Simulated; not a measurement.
Input

```yaml
crystal:
  lattice:
    - [3.0205609112, 0.0, 0.0]
    - [0.0, 3.0205609112, 0.0]
    - [0.0, 0.0, 3.0205609112]
  atoms:
    - { symbol: Mg, position: [0.0, 0.0, 0.0] }
hamiltonian:
  xc: pbe
  pseudopotentials:
    kind: paw
    paw:
      Mg: "pseudopotentials/Mg.paw"
basis:
  ecutwfc: 420
  fft_grid_basis: typed
kpoints:
  mp_grid: { grid: [17, 17, 17], shift: [0, 0, 0] }
magnetization:
  spin_polarized: false
scf:
  occupations: { method: fermi_dirac, width: 0.1 }
```

Terminal output

```
Engine: dft, x86_64-unknown-linux-gnu
Pseudopotentials: kind: paw
Pseudopotential: Mg, paw, valence charge 10, recommended cutoff 420 eV (normal) 
Functional definition: PBE
  parameter kappa = 0.804
  parameter beta = 0.06672455060314922
  exchange = pbe_x(kappa = kappa, mu = beta*pi^2/3)
  correlation = pbe_c(beta = beta)
Crystal: 1 atoms, lattice volume = 27.559 Å³
Basis set: ecut = 420 eV, 515 PW (Γ)
Bands: 9, of which v1, the nominal top of the filled ones, is band 5 counted from 1 (4 counted from 0)
Symmetry: 48 space group operations
Space group: Pm-3m (ITA 221), of the structure as read, at distance tolerance 3.0e-5 Å
k-points: 165 of 4913
Non-local potential: Mg, projectors of the file, l = 0: 3, l = 1: 2, l = 2: 1
PAW form: soft (Blöchl's): semilocal exchange-correlation on the pseudo side does not see the compensation charge
PAW one-centre angular grid: Mg, 110 points (default); XC on 64 Gauss nodes
Initial density: superposition of atomic densities (neutral atoms: chi_scale 0, normalization atom), corrected by the library's trained network
Initial wavefunctions: pseudopotential atomic-orbital guess
Functional: x = pbe(κ = 0.804, μ = 0.2195149727645171), c = pbe(β = 0.06672455060314922)
SCF iter   1: F=—  HF=-1923.431223 eV  |F-HF|=—  |Δ(HF+E_count)|=         —  Δρ=6.95e-4  dr2=1.91e-4  ethr=1.77e-3  ⟨swp⟩=5.8  Hψ=10607  notcnv=0
SCF iter   2: F=—  HF=-1923.431310 eV  |F-HF|=—  |Δ(HF+E_count)|=   8.71e-5  Δρ=4.23e-4  dr2=6.15e-5  ethr=1.91e-6  ⟨swp⟩=2.0  Hψ=3445  notcnv=0
SCF iter   3: F=—  HF=-1923.431311 eV  |F-HF|=—  |Δ(HF+E_count)|=   1.09e-6  Δρ=1.93e-4  dr2=9.71e-6  ethr=6.15e-7  ⟨swp⟩=2.0  Hψ=2310  notcnv=0
SCF iter   4: F=—  HF=-1923.431307 eV  |F-HF|=—  |Δ(HF+E_count)|=   3.68e-6  Δρ=9.37e-5  dr2=1.68e-6  ethr=9.71e-8  ⟨swp⟩=2.0  Hψ=2096  notcnv=0
iter 5 did not close the SCF: its close was put off for the readings that it lacked (scf_convergence_deferred on its scf_iter line)
SCF iter   5: F=-1923.431306 eV  HF=-1923.431306 eV  |F-HF|=1.02e-8  |Δ(HF+E_count)|=   1.16e-6  Δρ=1.15e-5  dr2=1.64e-8  ethr=1.68e-8  ⟨swp⟩=2.0  Hψ=2308  notcnv=0
SCF iter   6: F=-1923.431306 eV  HF=-1923.431306 eV  |F-HF|=3.84e-11  |Δ(HF+E_count)|=   1.70e-9  Δρ=3.66e-7  dr2=2.04e-11  ethr=1.64e-10  ⟨swp⟩=1.0  Hψ=4459  notcnv=0
SCF 1 converged in 6 iterations: F = -1923.431306 eV  dr2 = 2.04e-11
SCF converged after 6 iterations
Free energy (F): -1923.431306 eV
Harris-Foulkes:  -1923.431306 eV  (|F-HF|=3.84e-11)
Internal energy: -1923.414869 eV  (E = F + TS)
E sigma→0 (E₀):  -1923.423088 eV
Entropy (-TS):   -0.016437 eV (-16.437 meV/atom)
Fermi energy:    4.183040 eV
--- Per-component energies (eV) ---
  E_band       = -373.252933
  E_kinetic    = 74.091479
  E_local      = -1714.689613  (includes V_loc(G=0)·N_el)
  E_nonlocal   = 96.145088
  E_hartree    = 617.997292
  E_xc         = -27.831995
  E_vxc        = -35.888634  (∫ρ·V_xc dr)
  E_paw        = -292.827597  (= ΣΔE_a)
  E_vpaw       = -28.905960  (= ΣTr[D̂ρ^β])
  E_aug_tail   = -0.000003  (compensation charges beyond the density's cutoff)
  E_ewald      = -676.299519
  E_smearing   = -0.016437  (= −TS)
  E_closure    = -0.000000  (closes the sum)
  Σ components = -1923.431306   (vs F -1923.431306, Δ=0.00e0)
```

Cost: the run behind this took 3.5 s of wall time on one thread (processor not recorded). The program was a development build.
